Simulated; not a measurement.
Recipe of this trial structure of Ta₂F: sheets of the CuS2 type stacked, one a cell (I4/mmm, No. 139) (elements of the layers in order: Ta2F (CuS2 type)). A sheet's type names the database crystal that the layer was cut from.

Space group I4/mmm (No. 139). a = 4.541 Å, b = 4.541 Å, c = 5.880 Å, α = 90.00°, β = 90.00°, γ = 90.00°
```tsv
atom	site	symmetry	x	y	z
Ta	4c	mmm.	0.0000	0.5000	0.0000
F	2a	4/mmm	0.0000	0.0000	0.0000
```

Level of theory: DFT PBE+D3(BJ), scalar-relativistic, plane waves, PAW. Cutoff 420 eV, Gaussian smearing, Γ-centred meshes. Cell and atoms relax first on a coarse mesh and then on a finer one. In between, the cell is made exact in the group found at 0.06 Å. In metals the finer mesh still leaves noise of several meV/atom or more. The steps can't lower the symmetry of their start. No spin polarisation.

A guess keeps its type if space group and coordination stay and the shape of the cell changes little (axis ratios within about 15 %, angles within 6°); the volume may change.

Question: Does it keep its structure type, or change into something else?

Answer: It keeps its type. The symmetry stays I4/mmm (No. 139). The volume per atom shrinks by 18.9 %, from 20.2 to 16.4 Å³. The shortest distance goes from 2.27 Å (Ta–F) to 2.11 Å (Ta–F). The ratio c/a of the conventional cell changes by a factor of 1.00. Counting neighbours within 15 % of an atom's shortest distance, the start has F 4, Ta 2 and the end F 4, Ta 2.

The last run used a 16×16×16 mesh for its 3-atom cell and Gaussian smearing of 0.10 eV. These runs have no spin–orbit coupling, which can matter for Ta. An odd number of electrons in the primitive cell allows no gap without spin; a larger cell or a magnetic state could open one. The cell is a metal run without spin; a magnetic state may lie lower. Symmetry constrained the relaxation, so the result can be a saddle point.

Wall times with 3 atoms in the input, where recorded: PBE+D3(BJ) single point, 1.6 s; PBE+D3(BJ) cell relaxation (2 runs), 11 to 74 s each. They ran on one thread of Arm Neoverse V2. Launch command: `dft run input.yaml --threads 1 --pin off --max-ram 2048MiB --backend cpu --events-out ev --progress --plain --runs-dir out`. The times give a sense of scale, and aren't a controlled comparison. The hosts were shared, so the times are rough. The program was a development build.
